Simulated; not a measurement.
Input

```yaml
crystal:
  lattice:
    - [6.3130803517, 0.0, 0.0]
    - [-3.1565401758, 5.4672879608, 0.0]
    - [0.0, 0.0, 3.7807902011]
  atoms:
    - { symbol: Yb, position: [0.0, 0.0, 0.0] }
    - { symbol: Yb, position: [0.3333333333, 0.6666666667, 0.5] }
    - { symbol: Yb, position: [0.6666666667, 0.3333333333, 0.5] }
hamiltonian:
  xc: rpbe
  pseudopotentials:
    kind: paw
    paw:
      Yb: "pseudopotentials/Yb.paw"
basis:
  ecutwfc: 420
  fft_grid_basis: typed
kpoints:
  mp_grid: { grid: [7, 7, 10], shift: [0, 0, 0] }
magnetization:
  spin_polarized: false
scf:
  occupations: { method: fermi_dirac, width: 0.1 }
  lower_state_search: "off"
output:
  stress: true
```

and its output:

```
Engine: dft, aarch64-unknown-linux-gnu
Pseudopotentials: kind: paw
Pseudopotential: Yb, paw, valence charge 24, recommended cutoff 420 eV (normal) 
Functional definition: RPBE
  parameter kappa = 0.804
  parameter beta = 0.06672455060314922
  exchange = rpbe_x(kappa = kappa, mu = beta*pi^2/3)
  correlation = pbe_c(beta = beta)
Crystal: 3 atoms, lattice volume = 130.496 Å³
Basis set: ecut = 420 eV, 2605 PW (Γ)
Bands: 44, of which v1, the nominal top of the filled ones, is band 36 counted from 1 (35 counted from 0)
Symmetry: 24 space group operations
Space group: P6/mmm (ITA 191), of the structure as read, at distance tolerance 5.1e-5 Å
k-points: 48 of 490
Non-local potential: Yb, projectors of the file, l = 0: 3, l = 1: 2, l = 2: 2, l = 3: 3
PAW form: soft (Blöchl's): semilocal exchange-correlation on the pseudo side does not see the compensation charge
PAW frozen core: Yb, regenerated for the run's functional, and the local potential with it (the file was generated under x = pbe(κ = 0.804, μ = 0.2195149727645171), c = pbe(β = 0.06672455060314922))
PAW one-centre angular grid: Yb, 590 points (default); XC on 64 Gauss nodes
Initial density: superposition of atomic densities (neutral atoms: chi_scale 0, normalization atom), corrected by the library's trained network
Initial wavefunctions: pseudopotential atomic-orbital guess
Functional: x = rpbe, c = pbe(β = 0.06672455060314922)
SCF iter   1: F=—  HF=-41421.491166 eV  |F-HF|=—  |Δ(HF+E_count)|=         —  Δρ=7.23e-3  dr2=7.19e-2  ethr=1.77e-3  ⟨swp⟩=6.9  Hψ=8538  notcnv=0
SCF iter   2: F=—  HF=-41421.446574 eV  |F-HF|=—  |Δ(HF+E_count)|=   4.46e-2  Δρ=3.17e-3  dr2=1.49e-2  ethr=9.98e-5  ⟨swp⟩=1.6  Hψ=3291  notcnv=0
SCF iter   3: F=—  HF=-41421.437267 eV  |F-HF|=—  |Δ(HF+E_count)|=   9.31e-3  Δρ=1.02e-3  dr2=1.76e-3  ethr=2.07e-5  ⟨swp⟩=1.6  Hψ=2361  notcnv=0
SCF iter   4: F=—  HF=-41421.436821 eV  |F-HF|=—  |Δ(HF+E_count)|=   4.46e-4  Δρ=4.04e-4  dr2=2.34e-4  ethr=2.45e-6  ⟨swp⟩=2.1  Hψ=3877  notcnv=0
SCF iter   5: F=—  HF=-41421.436847 eV  |F-HF|=—  |Δ(HF+E_count)|=   2.64e-5  Δρ=1.39e-4  dr2=4.94e-5  ethr=3.24e-7  ⟨swp⟩=2.4  Hψ=3681  notcnv=0
SCF iter   6: F=—  HF=-41421.436855 eV  |F-HF|=—  |Δ(HF+E_count)|=   7.29e-6  Δρ=9.43e-5  dr2=1.20e-5  ethr=6.86e-8  ⟨swp⟩=2.4  Hψ=3779  notcnv=0
SCF iter   7: F=—  HF=-41421.436853 eV  |F-HF|=—  |Δ(HF+E_count)|=   1.22e-6  Δρ=3.63e-5  dr2=1.45e-6  ethr=1.66e-8  ⟨swp⟩=2.6  Hψ=3866  notcnv=0
SCF iter   8: F=—  HF=-41421.436853 eV  |F-HF|=—  |Δ(HF+E_count)|=   1.60e-7  Δρ=7.29e-6  dr2=7.63e-8  ethr=1.39e-10  ⟨swp⟩=5.1  Hψ=12558  notcnv=0
SCF iter   9: F=-41421.436853 eV  HF=-41421.436853 eV  |F-HF|=3.67e-8  |Δ(HF+E_count)|=   2.23e-8  Δρ=4.22e-6  dr2=4.93e-8  ethr=1.06e-10  ⟨swp⟩=5.1  Hψ=9174  notcnv=0
SCF 1 converged in 9 iterations: F = -41421.436853 eV  dr2 = 4.93e-8
SCF converged after 9 iterations
Free energy (F): -41421.436853 eV
Harris-Foulkes:  -41421.436853 eV  (|F-HF|=3.67e-8)
Internal energy: -41421.133365 eV  (E = F + TS)
E sigma→0 (E₀):  -41421.285109 eV
Entropy (-TS):   -0.303488 eV (-101.163 meV/atom)
Fermi energy:    8.617618 eV
--- Per-component energies (eV) ---
  E_band       = -160.143714
  E_kinetic    = 1050.366719
  E_local      = -20069.500870  (includes V_loc(G=0)·N_el)
  E_nonlocal   = 1661.630554
  E_hartree    = 8729.404383
  E_xc         = -485.168515
  E_vxc        = -601.753385  (∫ρ·V_xc dr)
  E_paw        = -22105.596151  (= ΣΔE_a)
  E_vpaw       = 340.302106  (= ΣTr[D̂ρ^β])
  E_aug_tail   = 0.000009  (compensation charges beyond the density's cutoff)
  E_ewald      = -10201.831376
  E_core_change = -0.438118  (= ΣΔE_core)
  E_smearing   = -0.303488  (= −TS)
  E_closure    = 0.000000  (closes the sum)
  Σ components = -41421.436853   (vs F -41421.436853, Δ=0.00e0)
--- Stress (GPa, compression-positive) ---
       -1.372742       0.000000       0.000000
        0.000000      -1.372742       0.000000
        0.000000       0.000000      -1.239497
  P = ⅓ Tr σ = -1.3283 GPa (-13.283 kbar)
```

Time and hardware: the RPBE equation of state behind this (3 atoms in its input) needed 15 s of wall time on 2 threads of Arm Neoverse V1. The host was shared with other jobs. The program was a development build.
